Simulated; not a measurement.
All numbers below come from an electronic-structure code, DFT PBE, scalar-relativistic, plane waves, PAW. All cells share a 420 eV cutoff and Γ-centred k meshes spaced at most about 0.3 Å⁻¹ (about 0.25 or finer for metals, 2π included). No spin polarisation in the final relaxations.

These are static total energies at zero pressure. All come from trial cells, and lower structures may exist.

Task: Order these relaxed structures of Al3Cu by energy, lowest first, with the energy over the lowest of them.
A.

Space group P-6m2 (No. 187). a = 2.818 Å, b = 2.818 Å, c = 8.848 Å, α = 90.00°, β = 90.00°, γ = 120.00°
| atom | site | symmetry | x | y | z |
| --- | --- | --- | --- | --- | --- |
| Al | 1b | -6m2 | 0.0000 | 0.0000 | 0.5000 |
| Al | 2h | 3m. | 0.3333 | 0.6667 | 0.2311 |
| Cu | 1a | -6m2 | 0.0000 | 0.0000 | 0.0000 |

B.

Space group R-3m:H (No. 166). a = 8.827 Å, b = 8.827 Å, c = 2.745 Å, α = 90.00°, β = 90.00°, γ = 120.00°
```
atom  site  symmetry       x       y       z
  Al    9d      .2/m  0.1667  0.8333  0.8333
  Cu    3b       -3m  0.0000  0.0000  0.5000
```

C.

Space group R-3m:H (No. 166). a = 2.856 Å, b = 2.856 Å, c = 25.819 Å, α = 90.00°, β = 90.00°, γ = 120.00°
```json
{"atom": "Al", "site": "6c", "symmetry": "3m", "x": "0.0000", "y": "0.0000", "z": "0.7556"}
{"atom": "Al", "site": "3a", "symmetry": "-3m", "x": "0.0000", "y": "0.0000", "z": "0.0000"}
{"atom": "Cu", "site": "3b", "symmetry": "-3m", "x": "0.6667", "y": "0.3333", "z": "0.8333"}
```

Result: C (0 meV/atom), A (36 meV/atom), B (143 meV/atom). Forms: C Al and Cu ordered on fcc sites, R-3m; A Al and Cu ordered on hcp sites, P-6m2; B Al and Cu ordered on bcc sites, R-3m. Counting all near atoms (those within 1.25 times the shortest distance at each site; a plus sign parts nearer from farther groups): C has Al 12, Cu 12; A has Al 12, Cu 12; B has Al 8+6, Cu 8+6.

Cells relaxed within their symmetry can be saddle points. Some candidate types were left out of the draw beforehand, so a known form may be missing.

Cost: 3 of the runs behind this (PBE cell relaxation; inputs of 4 atoms) needed 3.5 to 7.5 min of wall time each, on one thread of Intel Xeon at 2.5 GHz (Skylake/Cascade Lake). Launch command: `dft run input.yaml --threads 1 --pin off --max-ram 2560MiB --backend cpu --events-out ev --progress --plain --runs-dir out`. The hosts were shared with other jobs. The program was a development build.
